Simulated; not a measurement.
## MoS2 at a changed volume — ⁹⁷Mo nuclear quadrupole resonance

Cell: a structure deposited in the COD, relaxed with PBE at fixed cell and then changed (volume scaled by 0.96, ions relaxed).

```xyz
3
Lattice="1.5601 0.9007 6.0406 -1.5601 0.9007 6.0406 0.0000 -1.8015 6.0406" Properties=species:S:1:pos:R:3 pbc="T T T"
Mo    0.0000    0.0000   -0.0003
S     0.0000    0.0000    4.4662
S     0.0000    0.0000    7.6158
```

Atom numbers follow the list; atoms alike are taken as one site, whose name carries the number of the first.

All values are calculated (DFT, PBE, plane waves and PAW, scalar-relativistic, collinear spin, 420 eV cutoff, Γ-centred 16×16×16 k-points, Fermi–Dirac smearing 0.02 eV), not measured. Start moments as typed (μB): 2 on each Mo, none on the rest.

⁹⁷Mo: I = 5/2, Q = 255.0 mb (year-2017 value). Static lattice, zero field.

**Question.** The simulated lines lie at 6.33, 12.7 MHz. What are |C_Q|, η and |V_zz| at Mo?

**Answer.** For I = 5/2 and η = 0 the lines are 3|C_Q|/20 and twice that; η pulls their ratio below 2. Here |C_Q| = 42.2 MHz, η = 0.00 and |V_zz| = 6.84 × 10²¹ V/m². The calculation gives V_zz negative; the lines don't show the sign. The site has 6 S at 2.39 Å.

An axis of threefold or higher order runs through Mo, so V_zz lies along it and η is zero.

Without spin–orbit coupling (the program notes it for Mo) the gradients can shift by some per cent, and by up to a factor of two, as the program warns. At this changed cell the PBE pressure is 6 GPa. The start moments die out, and the run ends without spin.

The relaxation (4 steps) took 3.6 min of wall time (3.3 min of CPU time) and 1.2 GiB at its peak, on 1 thread of Intel Xeon Platinum 8488C (Sapphire Rapids) (x86_64; 16 cores open to the job, memory cap 3.0 GiB, no GPU), a shared host with a load of 0.3 a core.
